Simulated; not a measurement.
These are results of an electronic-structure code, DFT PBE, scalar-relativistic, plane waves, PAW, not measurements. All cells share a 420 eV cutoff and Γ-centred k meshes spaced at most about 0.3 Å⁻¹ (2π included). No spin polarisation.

All energies are static (0 K, no zero-point motion).

Compare these two cells of BeCd2S3, each relaxed at this level.

A.

```xyz
6
Lattice="-1.9343 5.8811 2.8358 1.9343 -5.8811 2.8358 1.9343 5.8811 -2.8358" Properties=species:S:1:pos:R:3 pbc="T T T"
Be    0.0000    0.0000    5.6154
Cd    1.9343    1.8754    2.7960
Cd    1.9343   -1.8754    2.7960
S     1.9343    0.0000    1.0665
S     1.9343    4.1391    1.6048
S     0.0000    1.7420    4.4407
```

B.

```xyz
12
Lattice="3.3810 -5.9657 0.0000 3.3810 5.9657 0.0000 -2.0516 0.0000 6.3574" Properties=species:S:1:pos:R:3 pbc="T T T"
Be    2.3431    5.0633    3.1387
Be    1.3173   -5.0633    6.3174
Cd    2.3262    1.0238    3.1682
Cd    2.3784   -3.1046    3.1751
Cd    1.3004   -1.0238    6.3469
Cd    1.3526    3.1046    6.3538
S     3.7014   -1.0177    2.5222
S    -0.0211    0.7269    2.1535
S     3.3276    3.2879    2.5305
S     2.6756    1.0177    5.7010
S    -1.0468   -0.7269    5.3322
S     2.3019   -3.2879    5.7092
```

Question: Which form is favoured at zero pressure, and by what margin per atom?

Answer: B is lower, by 13 meV/atom. A has Be and Cd ordered on zinc blende sites, space group Imm2 (No. 44), 21.5 Å³/atom and a gap of 1.67 eV on its mesh; B has Be and Cd ordered on zinc blende sites, space group Cc (No. 9), 21.4 Å³/atom and a gap of 1.82 eV. In A, around Be lie 2 S at 2.10 Å and 2 S at 2.24 Å; Cd has 4 S at 2.54–2.56 Å; around S on a site of symmetry mm2 lie 2 Be at 2.24 Å and 2 Cd at 2.55 Å; 1 more site not described. In B, Be is surrounded by 4 S at 2.12–2.20 Å; around Cd on its first site lie 4 S at 2.54–2.57 Å; S on its first site has 1 Be at 2.12 Å and 3 Cd at 2.54–2.56 Å; 3 more sites not described. Both come from invented guesses. The lowest form computed isn't among them: it has Be and Cd ordered on wurtzite sites, space group Cmc2_1 (No. 36), 21.4 Å³/atom and lies 16 meV/atom below the best shown.

Kohn–Sham gaps at this level usually fall short of measured ones. Cells relaxed within their symmetry can be saddle points. Some structure types and database cells were kept out of the candidates from the start, so a known form may be missing.
